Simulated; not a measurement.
# EuZn (CsCl type): zero-pressure volume and bulk modulus with PBE + D3(BJ)

An exercise on one series of results from a longer session: the logs are not shown, and one member is left open.

Method: DFT PBE + D3(BJ) with U = 6 eV on Eu 4f, scalar-relativistic, plane waves, PAW.

1 further run of the same task is left out (set aside as unsound or not needed).

## The structure to begin with

The structure is cubic, space group Pm-3m (No. 221). The conventional cell has a = 3.808 Å, b = 3.808 Å, c = 3.808 Å, α = 90.00°, β = 90.00°, γ = 90.00°. Eu (site symmetry m-3m) is surrounded by 8 Zn at 3.30 Å. Zn (site symmetry m-3m) is surrounded by 8 Eu at 3.30 Å.

As a file:

```xyz
2
Lattice="3.8080 0.0000 0.0000 0.0000 3.8080 0.0000 0.0000 0.0000 3.8080" Properties=species:S:1:pos:R:3 pbc="T T T"
Eu    0.0000    0.0000    0.0000
Zn    1.9040    1.9040    1.9040
```

This cell comes from an earlier session at PBE+U (U_eff = 6 eV on Eu 4f): 27.610 Å³/atom at 0.10 GPa, on a 8×8×8 mesh, no gap, moments in the atoms' spheres Eu 6.96 μB.

Set-up of the first run:

input.yaml reads:

```yaml
crystal:
  lattice:
    - [3.8079979286, 0.0, 0.0]
    - [0.0, 3.8079979286, 0.0]
    - [0.0, 0.0, 3.8079979286]
  atoms:
    - { symbol: Eu, position: [0.0, 0.0, 0.0], spin: 7.65 }
    - { symbol: Zn, position: [0.5, 0.5, 0.5] }
basis:
  ecutwfc: 420
  ecutrho_ratio: 4
kpoints:
  mp_grid: { grid: [8, 8, 8] }
hamiltonian:
  xc: pbe
  dispersion: d3bj
  hubbard: { sites: [{ species: Eu, l: f, u_eff: 6.0 }] }
scf:
  occupations: { method: gaussian, width: 0.05 }
  lower_state_search: "off"
output:
  forces: true
  stress: true
  eigenvalues: true
  populations: true
  hubbard: { sites: [{ species: Eu, l: f }] }
magnetization:
  spin_polarized: true
checkpoint:
  read: start.run
  write: ck
  compress: false
  write_wavefunctions: false
  write_every: 100000
```

start.run holds the state of a PBE+U run on this cell.

Launch:

```bash
dft run input.yaml --threads 4 --pin off --max-ram 6144MiB --backend cpu --events-out ev --progress --plain --runs-dir out
```

Steps of the session up to this table: At the given cell; Stepping to 27.291 Å³/atom; Stepping to 26.045 Å³/atom; Volume × 0.98 of the new zero; Volume × 1.02 of the new zero; Volume × 0.96 of the new zero; Volume × 1.04 of the new zero.

One table of the session follows, with a row left open; its other results are not shown here.

| volume (Å³/atom) | energy (meV/atom) | pressure (GPa) |
| --- | --- | --- |
| 25.003 | 5.01 | 1.55 |
| 25.524 | ? | ? |
| 26.045 | 0.00 | 0.02 |
| 26.565 | 1.01 | -0.63 |
| 27.086 | 4.03 | -1.21 |

Estimate the missing values for volume (Å³/atom) = 25.524.

Worked estimate for «energy (meV/atom)». A straight line through the neighbours (25.003, 5.01) and (26.045, 0.00) gives 5.01 + (0.00 − 5.01) × (25.524 − 25.003) / (26.045 − 25.003) = 2.50; a parabola fitted to 3 rows on both sides gives 1.33.

**Answer.** energy (meV/atom): 1.24; pressure (GPa): 0.74. In «energy (meV/atom)» the line misses by +1.26 and the parabola by +0.09.

volume (Å³/atom), energy (meV/atom) and a bar:
```
    25.00        5.0 ##############################
    25.52        1.2 #######
    26.04        0.0 
    26.57        1.0 ######
    27.09        4.0 ########################
```

Caveats from the session: Warnings in the runs' records: filled band counts differ across k points, stability check not made.

Time and hardware: 8 of the runs behind this (inputs of 2 atoms) needed 1.5 to 3.2 s of wall time each (median 2.9 s), on 4 threads of Arm Neoverse V2. Among them: PBE+U single point, 2.4 s. The hosts were shared with other jobs. The program was a development build.
